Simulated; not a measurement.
input.yaml

```yaml
crystal:
  lattice:
    - [5.4352300737, 0.0, 0.0]
    - [-2.7176150368, 4.7070473193, 0.0]
    - [0.0, 0.0, 3.240532213]
  atoms:
    - { symbol: Sb, position: [0.0, 0.0, 1.0] }
    - { symbol: Sb, position: [0.3333333333, 0.6666666667, 0.5] }
    - { symbol: Sb, position: [0.6666666667, 0.3333333333, 0.5] }
hamiltonian:
  xc: pbe
  pseudopotentials:
    kind: paw
    paw:
      Sb: "pseudopotentials/Sb.paw"
basis:
  ecutwfc: 420
  fft_grid_basis: typed
kpoints:
  mp_grid: { grid: [9, 9, 13], shift: [0, 0, 0] }
magnetization:
  spin_polarized: false
scf:
  occupations: { method: fermi_dirac, width: 0.1 }
```

Terminal output

```
Engine: dft, x86_64-unknown-linux-gnu
Pseudopotentials: kind: paw
Pseudopotential: Sb, paw, valence charge 15, recommended cutoff 420 eV (normal) 
Functional definition: PBE
  parameter kappa = 0.804
  parameter beta = 0.06672455060314922
  exchange = pbe_x(kappa = kappa, mu = beta*pi^2/3)
  correlation = pbe_c(beta = beta)
Crystal: 3 atoms, lattice volume = 82.905 Å³
Basis set: ecut = 420 eV, 1637 PW (Γ)
Bands: 27, of which v1, the nominal top of the filled ones, is band 23 counted from 1 (22 counted from 0)
Symmetry: 24 space group operations
Space group: P6/mmm (ITA 191), of the structure as read, at distance tolerance 4.4e-5 Å
k-points: 84 of 1053
Non-local potential: Sb, projectors of the file, l = 0: 2, l = 1: 2, l = 2: 2, l = 3: 2
PAW form: soft (Blöchl's): semilocal exchange-correlation on the pseudo side does not see the compensation charge
PAW one-centre angular grid: Sb, 590 points (default); XC on 64 Gauss nodes
Initial density: superposition of atomic densities (neutral atoms: chi_scale 0, normalization atom), corrected by the library's trained network
Initial wavefunctions: pseudopotential atomic-orbital guess
Functional: x = pbe(κ = 0.804, μ = 0.2195149727645171), c = pbe(β = 0.06672455060314922)
SCF iter   1: F=—  HF=-19452.747748 eV  |F-HF|=—  |Δ(HF+E_count)|=         —  Δρ=1.88e-3  dr2=6.14e-3  ethr=1.77e-3  ⟨swp⟩=6.1  Hψ=9661  notcnv=0
SCF iter   2: F=—  HF=-19452.745724 eV  |F-HF|=—  |Δ(HF+E_count)|=   2.02e-3  Δρ=1.08e-3  dr2=2.01e-3  ethr=1.36e-5  ⟨swp⟩=2.0  Hψ=4701  notcnv=0
SCF iter   3: F=—  HF=-19452.745604 eV  |F-HF|=—  |Δ(HF+E_count)|=   1.20e-4  Δρ=3.88e-4  dr2=1.27e-4  ethr=4.47e-6  ⟨swp⟩=2.9  Hψ=4189  notcnv=0
SCF iter   4: F=—  HF=-19452.745583 eV  |F-HF|=—  |Δ(HF+E_count)|=   2.16e-5  Δρ=1.77e-4  dr2=1.47e-5  ethr=2.82e-7  ⟨swp⟩=2.6  Hψ=3828  notcnv=0
SCF iter   5: F=—  HF=-19452.745574 eV  |F-HF|=—  |Δ(HF+E_count)|=   8.45e-6  Δρ=2.91e-5  dr2=9.27e-7  ethr=3.27e-8  ⟨swp⟩=2.0  Hψ=4168  notcnv=0
SCF iter   6: F=—  HF=-19452.745575 eV  |F-HF|=—  |Δ(HF+E_count)|=   1.23e-7  Δρ=1.95e-5  dr2=1.93e-7  ethr=2.06e-9  ⟨swp⟩=2.0  Hψ=2812  notcnv=0
SCF iter   7: F=-19452.745574 eV  HF=-19452.745574 eV  |F-HF|=8.21e-9  |Δ(HF+E_count)|=   1.15e-7  Δρ=3.64e-6  dr2=8.80e-9  ethr=2.22e-10  ⟨swp⟩=2.9  Hψ=4834  notcnv=0
SCF 1 converged in 7 iterations: F = -19452.745574 eV  dr2 = 8.80e-9
SCF converged after 7 iterations
Free energy (F): -19452.745574 eV
Harris-Foulkes:  -19452.745574 eV  (|F-HF|=8.21e-9)
Internal energy: -19452.685790 eV  (E = F + TS)
E sigma→0 (E₀):  -19452.715682 eV
Entropy (-TS):   -0.059785 eV (-19.928 meV/atom)
Fermi energy:    11.190013 eV
--- Per-component energies (eV) ---
  E_band       = -450.890980
  E_kinetic    = 618.870701
  E_local      = -4376.306654  (includes V_loc(G=0)·N_el)
  E_nonlocal   = 1084.453402
  E_hartree    = 1994.618353
  E_xc         = -415.150986
  E_vxc        = -288.441094  (∫ρ·V_xc dr)
  E_paw        = -13723.492939  (= ΣΔE_a)
  E_vpaw       = -1478.711333  (= ΣTr[D̂ρ^β])
  E_aug_tail   = -0.000005  (compensation charges beyond the density's cutoff)
  E_ewald      = -4635.677663
  E_smearing   = -0.059785  (= −TS)
  E_closure    = 0.000000  (closes the sum)
  Σ components = -19452.745574   (vs F -19452.745574, Δ=0.00e0)
```

The run behind this (3 atoms in its input) took 10 s on one thread (processor not recorded). The program was a development build.
